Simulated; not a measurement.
# The 2H-MoTe2 monolayer between two gates

Aim: charge, voltage and capacitance of the 2H-MoTe2 monolayer in a field-effect set-up.

Calculated with an electronic-structure code; plane-wave DFT, PBE-D3(BJ), built-in PAW.

**1. Starting point**

The cell holds 3 atoms: 2 Te and 1 Mo. Cell: a = 3.550 Å, b = 3.550 Å, c = 38.574 Å, α = 90.0°, β = 90.0°, γ = 120.0°. Vacuum lies along c.

**2. Relaxation**

The starting cell is a guess, so the in-plane lattice and the atoms are relaxed first, with the slab cut off from its images along the normal.

File input.yaml:

```yaml
crystal:
  lattice:
    - [3.55, 0.0, 0.0]
    - [-1.775, 3.0743901834, 0.0]
    - [0.0, 0.0, 38.5741026309]
  atoms:
    - { symbol: Te, position: [0.3333333333, 0.6666666667, 0.4510798389] }
    - { symbol: Mo, position: [0.0, 0.0, 0.5] }
    - { symbol: Te, position: [0.3333333333, 0.6666666667, 0.5489201611] }
  periodic: [true, true, false]
kpoints:
  mp_grid: { grid: [12, 12, 1] }
hamiltonian:
  xc: pbe
  dispersion: d3bj
scf:
  occupations: { method: fermi_dirac, width: 0.05 }
  convergence: { dr2_threshold: 1.0e-09 }
relax:
  f_tol: 0.004
  max_steps: 90
  cell: {}
output:
  write_potential: true
  write_density: true
  volumetric_format: npy
```

The run is started by

```console
$ dft run input.yaml --threads 8 --pin off --max-ram 16384MiB --backend cpu --events-out ev --progress --plain --runs-dir out
```

Numbers of over 12 decimals in the logs are rounded to 6 here.

Output:

```text
Warning: relax.cell: scf.convergence.dr2_threshold = 1e-9 eV is looser than the 1.58122847141e-10 eV advised for a relaxation that steers and ends on the stress (1e-10 eV for each atom of the cell: 3, times the square of relax.cell.stress_2d_tol = 0.05 N/m over 13.8 Å (the atoms' height at the walk's start and 5 Å past either face), 3.630e-2 GPa, over a crystal's default 0.05). What an SCF threshold leaves in a stress goes as its square root, and in the free energy as the threshold itself, and one threshold admits the most on a small cell: [figures from the program's tests cut] Set scf.convergence.dr2_threshold to 1.58122847141e-10 eV or tighter. [rest of the remark cut]
Engine: dft, aarch64-unknown-linux-gnu
Pseudopotentials: kind: paw
Pseudopotential: Te, paw, valence charge 16, recommended cutoff 420 eV (normal), Te.paw
Pseudopotential: Mo, paw, valence charge 14, recommended cutoff 420 eV (normal), Mo.paw
Functional definition: PBE
  parameter kappa = 0.804
  parameter beta = 0.066725
  exchange = pbe_x(kappa = kappa, mu = beta*pi^2/3)
  correlation = pbe_c(beta = beta)
Crystal: 3 atoms, lattice volume = 421.001 Å³
Basis set: ecut = 420 eV, 8151 PW (Γ), exchange–correlation on 48×48×540 points (8 copies of the dense FFT grid, shifted against one another)
Bands: 28, of which v1, the nominal top of the filled ones, is band 23 counted from 1 (22 counted from 0)
Symmetry: 12 space group operations
Space group: P-6m2 (ITA 187), of the structure as read, at distance tolerance 7.5e-5 Å
k-points: 19 of 144 (time reversal used)
Non-local potential: Te, projectors of the file, l = 0: 2, l = 1: 2, l = 2: 2, l = 3: 2
Non-local potential: Mo, projectors of the file, l = 0: 3, l = 1: 2, l = 2: 2, l = 3: 1
PAW form: soft (Blöchl's): semilocal exchange-correlation on the pseudo side does not see the compensation charge
PAW one-centre angular grid: Te, 590 points (default); XC on 64 Gauss nodes
PAW one-centre angular grid: Mo, 590 points (default); XC on 64 Gauss nodes
Initial density: superposition of atomic densities (neutral atoms: chi_scale 0, normalization atom), corrected by the library's trained network
Initial wavefunctions: pseudopotential atomic-orbital guess
Functional: x = pbe(κ = 0.804, μ = 0.219515), c = pbe(β = 0.066725)
SCF iter   1: F=—  HF=-18917.801173 eV  |F-HF|=—  |Δ(HF+E_count)|=         —  Δρ=2.08e-3  dr2=8.99e-3  ethr=1.77e-3  ⟨swp⟩=16.7  Hψ=3997  notcnv=0
preconditioner: auto → Resta (q_TF=auto, 1.886 Å⁻¹)  ε∞=2.2  [insulator: Δε(μ)=1.089 eV  Ē_g=6.966 eV  σ=0.050 eV  W_gap=1.00  n_scr=22 (ndim 8)  ℏωp=7.7 eV  f_vac=0.791  D(μ)=0.00/eV (n_scr^D=0)  ε∞_Penn≈2.2  vacuum switching on, ρ_ref=3.5e-3 e/Å³]
SCF iter   2: F=—  HF=-18917.805296 eV  |F-HF|=—  |Δ(HF+E_count)|=   4.12e-3  Δρ=1.30e-3  dr2=1.07e-2  ethr=1.95e-5  ⟨swp⟩=3.7  Hψ=1407  notcnv=0  defer=3
SCF iter   3: F=—  HF=-18917.807041 eV  |F-HF|=—  |Δ(HF+E_count)|=   1.74e-3  Δρ=1.12e-3  dr2=1.35e-2  ethr=1.95e-5  ⟨swp⟩=3.1  Hψ=832  notcnv=0  defer=3
SCF iter   4: F=—  HF=-18917.806326 eV  |F-HF|=—  |Δ(HF+E_count)|=   7.15e-4  Δρ=4.51e-4  dr2=3.37e-4  ethr=1.95e-5  ⟨swp⟩=2.5  Hψ=681  notcnv=0  defer=3
SCF iter   5: F=—  HF=-18917.806864 eV  |F-HF|=—  |Δ(HF+E_count)|=   5.38e-4  Δρ=4.93e-5  dr2=1.48e-5  ethr=7.32e-7  ⟨swp⟩=3.2  Hψ=984  notcnv=0  defer=3
SCF iter   6: F=—  HF=-18917.806866 eV  |F-HF|=—  |Δ(HF+E_count)|=   1.73e-6  Δρ=2.23e-5  dr2=1.79e-6  ethr=3.22e-8  ⟨swp⟩=2.6  Hψ=877  notcnv=0  defer=3
SCF iter   7: F=—  HF=-18917.806888 eV  |F-HF|=—  |Δ(HF+E_count)|=   2.24e-5  Δρ=6.29e-6  dr2=2.22e-7  ethr=3.89e-9  ⟨swp⟩=2.9  Hψ=1111  notcnv=0  defer=3
SCF iter   8: F=—  HF=-18917.806888 eV  |F-HF|=—  |Δ(HF+E_count)|=   1.46e-8  Δρ=2.78e-6  dr2=4.69e-8  ethr=4.82e-10  ⟨swp⟩=3.3  Hψ=1154  notcnv=0  defer=3
SCF iter   9: F=—  HF=-18917.806888 eV  |F-HF|=—  |Δ(HF+E_count)|=   1.57e-9  Δρ=7.79e-7  dr2=2.41e-9  ethr=1.02e-10  ⟨swp⟩=3.6  Hψ=957  notcnv=0  defer=3
SCF iter  10: F=-18917.806888 eV  HF=-18917.806888 eV  |F-HF|=5.97e-10  |Δ(HF+E_count)|=   1.20e-9  Δρ=1.62e-7  dr2=9.19e-11  ethr=2.17e-12  ⟨swp⟩=12.7  Hψ=3885  notcnv=0
SCF 1 converged in 10 iterations: F = -18917.806888 eV  dr2 = 9.19e-11
  greatest PAW one-centre occupation: 0.998 electrons in one spin orbital (limit 2), on the Mo atom at site 1 (counted from 0), in its partial waves of l = 0
relax step   1: F+E_penalty+E_count = -18917.80688792 eV  Δ(F+E_penalty+E_count) = +0.000e0 eV  max|allowed force component| = 1.057e0 eV/Å  Δτ_max = 0.0000 Å  P = -3.338 N/m  Ω = 421.001 Å³  fix = [c, alpha, beta]  reactions: c -0.000 N/m  (10 SCF iters, accepted)
Crystal: 3 atoms, lattice volume = 415.716 Å³
Basis set: ecut = 420 eV, 8091 PW (Γ), exchange–correlation on 48×48×540 points (8 copies of the dense FFT grid, shifted against one another)
Initial density: handed on by an earlier stage of this run
Initial wavefunctions: those handed on with the density
iter 1 solved again at ethr=6.39e-4 eV; its pass at ethr=3.10e-3 eV (dr2=2.94e-1 eV) is discarded
SCF iter   1: F=—  HF=-18917.746557 eV  |F-HF|=—  |Δ(HF+E_count)|=         —  Δρ=6.44e-3  dr2=2.99e-1  ethr=6.39e-4  ⟨swp⟩=2.0  Hψ=4139  notcnv=0
preconditioner: auto → Resta (q_TF=auto, 1.890 Å⁻¹)  ε∞=2.1  [insulator: Δε(μ)=0.917 eV  Ē_g=7.505 eV  σ=0.050 eV  W_gap=1.00  n_scr=22 (ndim 8)  ℏωp=7.7 eV  f_vac=0.801  D(μ)=0.00/eV (n_scr^D=0)  ε∞_Penn≈2.1  vacuum switching on, ρ_ref=4.1e-3 e/Å³]
SCF iter   2: F=—  HF=-18917.771483 eV  |F-HF|=—  |Δ(HF+E_count)|=   2.49e-2  Δρ=6.59e-3  dr2=5.53e-1  ethr=6.39e-4  ⟨swp⟩=4.1  Hψ=995  notcnv=0
SCF iter   3: F=—  HF=-18917.705234 eV  |F-HF|=—  |Δ(HF+E_count)|=   6.62e-2  Δρ=2.04e-3  dr2=1.09e-2  ethr=6.39e-4  ⟨swp⟩=3.6  Hψ=1038  notcnv=0  defer=4
SCF iter   4: F=—  HF=-18917.702280 eV  |F-HF|=—  |Δ(HF+E_count)|=   2.95e-3  Δρ=4.99e-4  dr2=7.64e-4  ethr=2.36e-5  ⟨swp⟩=3.4  Hψ=981  notcnv=0  defer=5
SCF iter   5: F=—  HF=-18917.702284 eV  |F-HF|=—  |Δ(HF+E_count)|=   3.92e-6  Δρ=1.25e-4  dr2=1.05e-4  ethr=1.66e-6  ⟨swp⟩=3.6  Hψ=1076  notcnv=0  defer=5
SCF iter   6: F=—  HF=-18917.702277 eV  |F-HF|=—  |Δ(HF+E_count)|=   6.82e-6  Δρ=2.72e-5  dr2=2.80e-6  ethr=2.28e-7  ⟨swp⟩=3.1  Hψ=864  notcnv=0  defer=5
SCF iter   7: F=—  HF=-18917.702298 eV  |F-HF|=—  |Δ(HF+E_count)|=   2.10e-5  Δρ=5.41e-6  dr2=2.23e-7  ethr=6.08e-9  ⟨swp⟩=3.5  Hψ=1152  notcnv=0  defer=5
SCF iter   8: F=—  HF=-18917.702298 eV  |F-HF|=—  |Δ(HF+E_count)|=   1.08e-7  Δρ=1.24e-6  dr2=8.44e-9  ethr=4.85e-10  ⟨swp⟩=3.2  Hψ=920  notcnv=0  defer=5
[...]
iter 1 solved again at ethr=2.71e-4 eV; its pass at ethr=3.10e-3 eV (dr2=1.25e-1 eV) is discarded
SCF iter   1: F=—  HF=-18917.931799 eV  |F-HF|=—  |Δ(HF+E_count)|=         —  Δρ=4.41e-3  dr2=1.20e-1  ethr=2.71e-4  ⟨swp⟩=2.5  Hψ=4097  notcnv=0
preconditioner: auto → Resta (q_TF=auto, 1.894 Å⁻¹)  ε∞=2.1  [insulator: Δε(μ)=1.234 eV  Ē_g=7.285 eV  σ=0.050 eV  W_gap=1.00  n_scr=22 (ndim 8)  ℏωp=7.8 eV  f_vac=0.791  D(μ)=0.00/eV (n_scr^D=0)  ε∞_Penn≈2.1  vacuum switching on, ρ_ref=3.8e-3 e/Å³]
SCF iter   2: F=—  HF=-18917.940888 eV  |F-HF|=—  |Δ(HF+E_count)|=   9.09e-3  Δρ=4.42e-3  dr2=2.64e-1  ethr=2.62e-4  ⟨swp⟩=4.1  Hψ=1012  notcnv=0
SCF iter   3: F=—  HF=-18917.913802 eV  |F-HF|=—  |Δ(HF+E_count)|=   2.71e-2  Δρ=1.61e-3  dr2=9.74e-3  ethr=2.62e-4  ⟨swp⟩=3.7  Hψ=1011  notcnv=0  defer=2
SCF iter   4: F=—  HF=-18917.912581 eV  |F-HF|=—  |Δ(HF+E_count)|=   1.22e-3  Δρ=5.27e-4  dr2=5.76e-4  ethr=2.12e-5  ⟨swp⟩=3.1  Hψ=852  notcnv=0  defer=2
SCF iter   5: F=—  HF=-18917.912591 eV  |F-HF|=—  |Δ(HF+E_count)|=   9.21e-6  Δρ=1.45e-4  dr2=1.53e-4  ethr=1.25e-6  ⟨swp⟩=3.5  Hψ=1064  notcnv=0  defer=2
SCF iter   6: F=—  HF=-18917.912570 eV  |F-HF|=—  |Δ(HF+E_count)|=   2.01e-5  Δρ=3.13e-5  dr2=4.55e-6  ethr=3.33e-7  ⟨swp⟩=2.9  Hψ=681  notcnv=0  defer=2
SCF iter   7: F=—  HF=-18917.912597 eV  |F-HF|=—  |Δ(HF+E_count)|=   2.64e-5  Δρ=1.11e-5  dr2=6.04e-7  ethr=9.89e-9  ⟨swp⟩=3.6  Hψ=1223  notcnv=0  defer=2
SCF iter   8: F=—  HF=-18917.912597 eV  |F-HF|=—  |Δ(HF+E_count)|=   7.97e-8  Δρ=3.08e-6  dr2=7.26e-8  ethr=1.31e-9  ⟨swp⟩=3.7  Hψ=1149  notcnv=0  defer=2
SCF iter   9: F=-18917.912597 eV  HF=-18917.912597 eV  |F-HF|=1.46e-9  |Δ(HF+E_count)|=   1.12e-9  Δρ=3.64e-7  dr2=3.10e-10  ethr=2.17e-12  ⟨swp⟩=12.3  Hψ=4890  notcnv=0
SCF 3 converged in 9 iterations: F = -18917.912597 eV  dr2 = 3.10e-10
relax step   3: F+E_penalty+E_count = -18917.91259681 eV  Δ(F+E_penalty+E_count) = -1.057e-1 eV  max|allowed force component| = 1.817e-1 eV/Å  Δτ_max = 0.0586 Å  P = -0.522 N/m  Ω = 411.416 Å³  energy of the carried Pulay correction = +3.189e-4 eV  fix = [c, alpha, beta]  reactions: c -0.000 N/m  (9 SCF iters, accepted)
[...]
relax step   4: F+E_penalty+E_count = -18917.91522793 eV  Δ(F+E_penalty+E_count) = -2.631e-3 eV  max|allowed force component| = 2.447e-2 eV/Å  Δτ_max = 0.0130 Å  P = +0.078 N/m  Ω = 409.977 Å³  energy of the carried Pulay correction = +3.674e-4 eV  fix = [c, alpha, beta]  reactions: c +0.000 N/m  (7 SCF iters, accepted)
[...]
relax step   5: F+E_penalty+E_count = -18917.91527033 eV  Δ(F+E_penalty+E_count) = -4.240e-5 eV  max|allowed force component| = 1.328e-3 eV/Å  Δτ_max = 0.0016 Å  P = +0.003 N/m  Ω = 410.151 Å³  energy of the carried Pulay correction = +3.615e-4 eV  fix = [c, alpha, beta]  reactions: c +0.000 N/m  (6 SCF iters, accepted)
Initial wavefunctions: pseudopotential atomic-orbital guess (no wavefunctions were taken with the density)
iter 1 solved again at ethr=1.67e-7 eV; its pass at ethr=3.10e-3 eV (dr2=7.69e-5 eV) is discarded
SCF iter   1: F=—  HF=-18917.914863 eV  |F-HF|=—  |Δ(HF+E_count)|=         —  Δρ=1.48e-5  dr2=1.27e-7  ethr=1.67e-7  ⟨swp⟩=6.7  Hψ=6448  notcnv=0
preconditioner: auto → Resta (q_TF=auto, 1.895 Å⁻¹)  ε∞=2.1  [insulator: Δε(μ)=1.189 eV  Ē_g=7.279 eV  σ=0.050 eV  W_gap=1.00  n_scr=22 (ndim 8)  ℏωp=7.8 eV  f_vac=0.793  D(μ)=0.00/eV (n_scr^D=0)  ε∞_Penn≈2.1  vacuum switching on, ρ_ref=3.8e-3 e/Å³]
SCF iter   2: F=—  HF=-18917.914891 eV  |F-HF|=—  |Δ(HF+E_count)|=   2.87e-5  Δρ=7.32e-6  dr2=2.99e-8  ethr=2.77e-10  ⟨swp⟩=4.1  Hψ=1343  notcnv=0
SCF iter   3: F=—  HF=-18917.914891 eV  |F-HF|=—  |Δ(HF+E_count)|=   5.04e-8  Δρ=1.42e-6  dr2=9.94e-9  ethr=6.51e-11  ⟨swp⟩=2.8  Hψ=1056  notcnv=0
SCF iter   4: F=—  HF=-18917.914891 eV  |F-HF|=—  |Δ(HF+E_count)|=   3.23e-9  Δρ=1.45e-6  dr2=2.67e-8  ethr=2.16e-11  ⟨swp⟩=3.7  Hψ=1136  notcnv=0  recentre
SCF iter   5: F=-18917.914891 eV  HF=-18917.914891 eV  |F-HF|=1.75e-10  |Δ(HF+E_count)|=   2.54e-9  Δρ=3.18e-7  dr2=3.79e-10  ethr=2.17e-12  ⟨swp⟩=16.3  Hψ=4973  notcnv=0
SCF 6 converged in 5 iterations: F = -18917.914891 eV  dr2 = 3.79e-10
relax step   6: F+E_penalty+E_count = -18917.91489130 eV  Δ(F+E_penalty+E_count) = +3.790e-4 eV  max|allowed force component| = 1.265e-3 eV/Å  Δτ_max = 0.0000 Å  P = +0.004 N/m  Ω = 410.151 Å³  fix = [c, alpha, beta]  reactions: c +0.000 N/m  stress off target by 4.42e-3 N/m on what of the cell is left free  SCF on the basis re-selected at this cell (its energy is not comparable with the rows above)  (5 SCF iters)
basis re-selected at this cell: Δ(F+E_penalty+E_count) = +3.790e-4 eV, ΔP = +0.001 N/m vs the last step (what re-selecting the basis moved, of the pressure what is left beyond the Pulay correction that the steps carried, after the strain that the cell walked since its last selection, with what the two solves' SCF thresholds leave and, on support functions, any second-order correction that the steps lacked; it is no m [...]
WARN: The output density's exchange-correlation potential varies sharply where the density is thin. Do not read a vacuum level from v_tot or v_xc, or from such a field of the output density. On a cell that repeats whose density bears no net charge and no dipole along the vacuum's axis use v_es (v_loc + v_h of the components); under efield.dipole_correction with no amplitude use v_es + v_field, which holds any externa [...]
SCF converged after 5 iterations
Free energy (F): -18917.914891 eV
Harris-Foulkes:  -18917.914891 eV  (|F-HF|=1.75e-10)
Internal energy: -18917.914891 eV  (E = F + TS)
E sigma→0 (E₀):  -18917.914891 eV
Entropy (-TS):   -0.000001 eV (-0.000 meV/atom)
Fermi energy:    -4.247665 eV
--- Per-component energies (eV) ---
  E_band       = -1359.849053
  E_kinetic    = 804.281358
  E_local      = -143680.437144  (includes V_loc(G=0)·N_el)
  E_nonlocal   = -476.340024
  E_hartree    = 71667.997299
  E_xc         = -432.639015
  E_vxc        = -438.086816  (∫ρ·V_xc dr)
  E_paw        = -12526.997029  (= ΣΔE_a)
  E_vpaw       = -905.258192  (= ΣTr[D̂ρ^β])
  E_aug_tail   = -0.000305  (compensation charges beyond the density's cutoff)
  E_ewald      = 65727.421564
  E_disp       = -1.201596  (pairwise vdW)
  E_smearing   = -0.000001  (= −TS)
  E_closure    = -0.000000  (closes the sum)
  Σ components = -18917.914891   (vs F -18917.914891, Δ=0.00e0)
--- Forces (eV/Å), atoms counted from 1 ---
  atom   1  Te     0.00000000    -0.00000000     0.00126530
  atom   2  Mo     0.00000000     0.00000000     0.00000000
  atom   3  Te     0.00000000    -0.00000000    -0.00126530
  max |Σ_I F_I| component: 1.39e-17 eV/Å
--- 2D stress c σ (N/m, compression-positive) ---
        0.004420       0.000000      -0.000000
        0.000000       0.004420      -0.000000
       -0.000000      -0.000000       0.000000
  P = ½ c Tr σ = 0.0044 N/m
--- Band table (eV; the first three rows and the last of 19) ---
  k-point 0: bands = [... 19 lower, -6.4216, -5.6448, -5.6448, -5.4067, -1.6286, -1.6286, -1.3552, -1.3552, ... 1 higher]
  k-point 1: bands = [... 19 lower, -6.3395, -5.7749, -5.5873, -5.4067, -2.0436, -1.9439, -1.5712, -1.5510, ... 1 higher]
  k-point 2: bands = [... 19 lower, -6.1073, -6.0949, -5.6723, -5.4642, -2.8434, -2.5859, -2.0660, -1.3848, ... 1 higher]
  k-point 18: bands = [... 19 lower, -7.8619, -7.7546, -6.6291, -4.8254, -3.6360, -3.0128, -2.2227, -0.6661, ... 1 higher]
  the weakly bound empty levels are not read free of the cell's end (no_gap_told)
--- Relaxed structure (5 steps of the walk, 4 accepted, 1 SCFs on fresh bases) ---
  F+E_penalty+E_count = -18917.91489130 eV   max|allowed force component| = 1.265e-3 eV/Å   (the final SCF, on the basis selected at the relaxed cell)
  cell:  # Å, volume = 410.1512 Å³
    - [3.503957, 0.0, 0]
    - [-1.751979, 3.034516, 0]
    - [0, 0, 38.5741026309]
  atoms:
    - { symbol: Te, position: [0.333333, 0.666667, 0.452895] }
    - { symbol: Mo, position: [0, -2.8783559898885975e-17, 0.500000] }
    - { symbol: Te, position: [0.333333, 0.666667, 0.547105] }
```

Wall time 33 s (8 threads of Arm Neoverse N1, shared host); peak memory 0.99 GiB.

Relaxation path:

| step | energy less that of the first step (eV) | largest force component (eV/Å) | volume (Å³) |
| --- | --- | --- | --- |
| 1 | 0.0000 | 1.0569 | 421.00 |
| 2 | 0.1046 | 1.8834 | 415.72 |
| 3 | -0.1057 | 0.1817 | 411.42 |
| 4 | -0.1083 | 0.0245 | 409.98 |
| 5 | -0.1084 | 0.0013 | 410.15 |
| 6* | -0.1080 | 0.0013 | 410.15 |

Relaxation steps marked * repeat the geometry before them on a plane-wave basis chosen anew for their cell, so energy and pressure can jump there. Relaxation step 2 was tried and not accepted.

Forces are held to the 12 operations that the run works with; a distortion that breaks them can't arise in this run.

```
cell as run  before  after  change
      a (Å)   3.550  3.504  -1.3 %
      b (Å)   3.550  3.504  -1.3 %
```

The atoms that moved most (Å, along periodic axes as changes of fractional coordinates times the final cell, across vacuum about the mean position):

```csv
atom,dx,dy,dz,length
Te1,0.000,0.000,0.070,0.070
Te3,0.000,0.000,-0.070,0.070
```

Final coordinates:

```xyz
3
Lattice="3.5040 0.0000 0.0000 -1.7520 3.0345 0.0000 0.0000 0.0000 38.5741" Properties=species:S:1:pos:R:3
Te    0.0000    2.0230   17.4700
Mo    0.0000    0.0000   19.2871
Te    0.0000    2.0230   21.1041
```

The lattice constant a goes from 3.550 to 3.504 Å.

(Continued in part 2 of 3.)

[Logs are printed without paths, hosts, clocks, repeated set-up lines and the standing remarks that a program may print on its own settings, such as how far it seeks lower states.]

[Hosts, paths, dates, database ids (printed as entryN), source tags and the programs' standing remarks are cut or masked in the printed files.]

[Maps of the electrostatic potential energy from the program leave out the sawtooth potential of an applied field or a dipole correction, so their vacuum need not be flat; planar profiles and work functions include it.]
